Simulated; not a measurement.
Theory: DFT PBE, scalar-relativistic, plane waves, PAW. Settings: cutoff 420 eV, Γ-centred meshes spaced at most about 0.3 Å⁻¹, and about 0.25 Å⁻¹ or finer for metals (2π included), Gaussian smearing. No spin polarisation in the final relaxations.

All energies are static (0 K, no zero-point motion). All come from trial cells, and lower structures may exist.

Question: Which of these relaxed structures of P is the lowest in energy?
A.

```
P
1.0
    -1.74801    1.74801    2.48514
     1.74801   -1.74801    2.48514
     1.74801    1.74801   -2.48514
P
2
Direct
  0.22803 0.22803 0.00000
  0.77197 0.77197 0.00000
```

B.

```
P
1.0
     5.28241    0.00000    0.00000
    -2.64121    4.57470    0.00000
     0.00000    0.00000    5.09880
P
6
Cartesian
  3.7517 2.1660 1.2747
  0.0000 4.3321 3.8241
  1.1105 2.4087 3.8241
  -1.1105 2.4087 3.8241
  1.5307 2.1660 1.2747
  2.6412 0.2426 1.2747
```

C.

```
P
1.0
     2.44449    0.00000    0.00000
     0.00000    2.44449    0.00000
     0.00000    0.00000    2.44449
P
1
Direct
  0.00000 0.00000 0.00000
```

D.

```
P
1.0
     1.74034    1.00479    3.06967
    -1.74034    1.00479    3.06967
     0.00000   -2.00957    3.06967
P
2
Cartesian
  0.0000 0.0000 2.4923
  0.0000 0.0000 6.7167
```

Answer: D. It has space group R-3m (No. 166); the next, A, with space group I4/mmm (No. 139), lies 35 meV/atom higher. Counting all near atoms (those within 1.25 times the shortest such distance or 1.15 times the sum of covalent radii; a plus sign parts nearer from farther groups), the lowest has P 3+3 and the next has P 1+5.

The k mesh leaves some 4 meV/atom of noise in the energy of each metallic cell. No dispersion correction is applied, so the spacing and binding between layers, chains or molecules are poorly described (R-3m), and this can change margins and order among such cells. Cells relaxed within their symmetry can be saddle points; a later kick test found a lower structure for P I4/mmm. The part of the Crystallography Open Database at hand lists P in space groups No. 2, 13, 64, 123; no cell shown has one of them. Some candidate types were left out of the draw beforehand, so a known form may be missing.

Time and hardware: 4 of the runs behind this (PBE cell relaxation) needed 11 s to 1.8 min of wall time each, on one thread of Arm Neoverse V1 or Arm Neoverse V2. Launch command: `dft run input.yaml --threads 1 --pin off --max-ram 2560MiB --backend cpu --events-out ev --progress --plain --runs-dir out`. The hosts were shared, and the program was a development build.
